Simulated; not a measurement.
Level of theory: DFT PBE, scalar-relativistic, plane waves, PAW, and for the lanthanide a 4f-in-core norm-conserving potential. All cells share a 660 eV cutoff and Γ-centred k meshes spaced at most about 0.3 Å⁻¹ (about 0.25 or finer for metals, 2π included). No spin polarisation.

These are static total energies at zero pressure.

Two forms of Pr4Sb were relaxed alike.

A.

Space group Cmmm (No. 65). a = 8.174 Å, b = 11.390 Å, c = 4.173 Å, α = 90.00°, β = 90.00°, γ = 90.00°
| atom | site | symmetry | x | y | z |
| --- | --- | --- | --- | --- | --- |
| Pr | 4i | m2m | 0.5000 | 0.7730 | 0.0000 |
| Pr | 4h | 2mm | 0.2795 | 0.0000 | 0.5000 |
| Sb | 2a | mmm | 0.0000 | 0.0000 | 0.0000 |

B.

Space group Cmmm (No. 65). a = 5.770 Å, b = 14.219 Å, c = 4.354 Å, α = 90.00°, β = 90.00°, γ = 90.00°
| atom | site | symmetry | x | y | z |
| --- | --- | --- | --- | --- | --- |
| Pr | 4j | m2m | 0.5000 | 0.1228 | 0.5000 |
| Pr | 4i | m2m | 0.5000 | 0.3327 | 0.0000 |
| Sb | 2d | mmm | 0.0000 | 0.0000 | 0.5000 |

Question: Which is lower in energy, and by how much?

Answer: B is lower, by 149 meV/atom. A has space group Cmmm (No. 65), 38.9 Å³/atom and no gap on its mesh; B has space group Cmmm (No. 65), 35.7 Å³/atom and no gap. Counting Pr atoms around Sb (those within 1.25 times the shortest such distance or 1.15 times the sum of covalent radii, 1.27 where that leaves under three), A has Sb 6 and B has Sb 8. The denser one is the lower, and pressure would at first widen the difference. Origin: A, invented; B, invented, then shaken at random and relaxed again.

Spin–orbit coupling, which can matter for Sb, is left out. Cells relaxed within their symmetry can be saddle points.

The lanthanide is trivalent by construction, without f bands, f moments or other valences.
